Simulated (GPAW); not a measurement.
Runs of GPAW 26.7.0 on ZnP. The structure is cubic, space group Pm-3m (No. 221). The conventional cell has a = 3.419 Å, b = 3.419 Å, c = 3.419 Å, α = 90.00°, β = 90.00°, γ = 90.00°. Around Zn (site symmetry m-3m) lie 8 P at 2.96 Å. Around P (site symmetry m-3m) lie 8 Zn at 2.96 Å. The cell was built by a generator and needn't be a form met in nature.

```tsv
level	potentials or basis	eigensolver	pressure (GPa)
PBE	GPAW PAW data sets (gpaw-data 1.2.1), pw	-	-12.0
r2SCAN	GPAW PAW data sets (gpaw-data 1.2.1), pw	-	-13.4
PBEsol	PAW data sets generated in the run's folder for this functional, pw	-	(b)
LDA	the program's PAW data sets (release 1.2.1) made for this functional, pw	-	-16.3
RPBE	the program's PAW data sets (release 1.2.1) made for this functional, pw	-	-10.3
BLYP	PAW data sets generated in the run's folder for this functional, pw	davidson	(a)
revPBE	the program's PAW data sets (release 1.2.1) made for this functional, pw	-	-10.7
```

Alike in all rows: task band structure; no spin polarisation; cell as given; k mesh 8 × 8 × 8; cutoff (eV) 600; smearing fermi-dirac 0.05 eV.

Q: Estimate the missing entries.

A: (a) -6.7; (b) -15.0.

Caveats: the PAW data sets were made with another functional, which shifts forces and pressure a little (some runs).

Wall times with 2 atoms in the input: PBE band structure, 25 s; revPBE band structure, 26 s; LDA band structure, 26 s; RPBE band structure, 26 s; PBEsol band structure, 29 s; BLYP band structure, 36 s; r2SCAN band structure, 79 s. They ran on one thread of Intel Xeon Platinum 8259CL (Skylake/Cascade Lake). This isn't a like-for-like benchmark. The hosts were shared with other jobs.
